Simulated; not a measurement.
Wurtzite CuI, relaxed with r2SCAN: 4 runs, each a calculation of independent-particle optics. Space group P6_3mc (No. 186), hexagonal; a = 4.246 Å, c = 7.001 Å in the conventional setting, 27.33 Å³ an atom. Around Cu lie 4 I at 2.60–2.61 Å; around I lie 4 Cu at 2.60–2.61 Å. (Calculated; spin-unpolarised; the phase may be known or hypothetical.)

```yaml
crystal:
  lattice:
    - [4.24646, 0.00000, 0.00000]
    - [-2.12323, 3.67754, 0.00000]
    - [0.00000, 0.00000, 7.00056]
  atoms:
    - { symbol: Cu, position: [0.33333, 0.66667, 0.00154] }
    - { symbol: Cu, position: [0.66667, 0.33333, 0.50154] }
    - { symbol: I, position: [0.33333, 0.66667, 0.37346] }
    - { symbol: I, position: [0.66667, 0.33333, 0.87346] }
```

On meshes this coarse, single peaks can be features of the mesh. No local fields, no excitons; the zone sum runs over the cells of the mesh, and ε∞ includes the bands left out of the spectrum. Up to four peaks are listed, those above 15 % of the tallest and inside the complete range; the four can differ from row to row. Rows marked drawn have settings drawn at random (some not listed).

```
functional  k mesh  broadening (eV)    scissors (eV)  range (eV)  settings  direct gap on the mesh before scissors (eV)  ε∞ xx  ε∞ yy  ε∞ zz  complete up to (eV)  tallest peaks of mean ε₂ (eV)
       PBE   6×6×4              0.1             0.00        0–12    chosen                                         1.21   6.67   6.67   6.81                 12.0            3.85 4.25 5.30 6.70
    r2SCAN   6×6×4              0.1             0.00        0–12    chosen                                         1.72   5.85   5.85   5.96                 12.0            4.20 4.60 5.65 7.30
       PBE   6×6×4              0.1  1.50 (to HSE06)        0–12    chosen                                         1.21   5.40   5.40   5.49                 12.0            5.35 5.75 6.80 8.20
    PBEsol   6×6×2             0.15             0.60      0.5–10     drawn                                         1.10   6.24   6.24   6.36                 10.0            4.40 4.80 5.80 7.20
```

Spin-orbit coupling is left out, which matters wherever the heavy atoms make up the band edges.

Timing: 4 timed runs behind this (inputs of 4 atoms) took 41 s to 3.2 min of wall time each, on 4 threads of Arm Neoverse V2. Launch command: `dft run input.yaml --threads 4 --pin off --max-ram 3686MiB --backend cpu --events-out ev --progress --plain --runs-dir out`. The hosts were shared, so the times are rough. The program was a development build.
